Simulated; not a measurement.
The calculation used DFT PBE, scalar-relativistic, plane waves, PAW. Settings: cutoff 420 eV, Γ-centred meshes spaced at most about 0.3 Å⁻¹, and about 0.25 Å⁻¹ or finer for metals (2π included), Gaussian smearing. No spin polarisation.

All energies are static (0 K, no zero-point motion).

Compare these two cells of GaCu3Au, each relaxed at this level.

A.

```cif
data_structure
_symmetry_space_group_name_H-M 'Pm-3m'
_symmetry_Int_Tables_number 221
_cell_length_a 4.7996
_cell_length_b 4.7996
_cell_length_c 4.7996
_cell_angle_alpha 90.000
_cell_angle_beta 90.000
_cell_angle_gamma 90.000
_cell_volume 110.57
loop_
_atom_site_label
_atom_site_type_symbol
_atom_site_symmetry_multiplicity
_atom_site_Wyckoff_symbol
_atom_site_fract_x
_atom_site_fract_y
_atom_site_fract_z
_atom_site_occupancy
Ga1 Ga 1 a 0.00000 0.00000 0.00000 1
Cu1 Cu 3 c 0.00000 0.50000 0.50000 1
Au1 Au 1 b 0.50000 0.50000 0.50000 1
```

B.

```cif
data_structure
_symmetry_space_group_name_H-M 'Cmmm'
_symmetry_Int_Tables_number 65
_cell_length_a 5.0033
_cell_length_b 8.0373
_cell_length_c 4.5101
_cell_angle_alpha 90.000
_cell_angle_beta 90.000
_cell_angle_gamma 90.000
_cell_volume 181.36
loop_
_atom_site_label
_atom_site_type_symbol
_atom_site_symmetry_multiplicity
_atom_site_Wyckoff_symbol
_atom_site_fract_x
_atom_site_fract_y
_atom_site_fract_z
_atom_site_occupancy
Ga1 Ga 2 a 0.00000 0.00000 0.00000 1
Cu1 Cu 2 d 0.00000 0.00000 0.50000 1
Cu2 Cu 4 e 0.25000 0.75000 0.00000 1
Au1 Au 2 c 0.50000 0.00000 0.50000 1
```

Question: Which would you expect to be lower, and how large is the difference?

Answer: B is lower, by 280 meV/atom. A has the antiperovskite type, space group Pm-3m (No. 221), 22.1 Å³/atom and no gap on its mesh; B has space group Cmmm (No. 65), 18.1 Å³/atom and no gap. Counting all near atoms (those within 1.25 times the shortest distance at each site; a plus sign parts nearer from farther groups; a slash parts the counts of unlike sites), A has Ga 12+8, Cu 2, Au 6 and B has Ga 6, Cu 2+2/4, Au 2. The denser one is the lower, and pressure would at first widen the difference. Even the lower one lies +0.44 eV/atom against the reference forms of the elements (uncorrected), so neither is stable at this level. Both come from invented guesses.

These runs have no spin–orbit coupling, which can matter for Au. Cells relaxed within their symmetry can be saddle points.
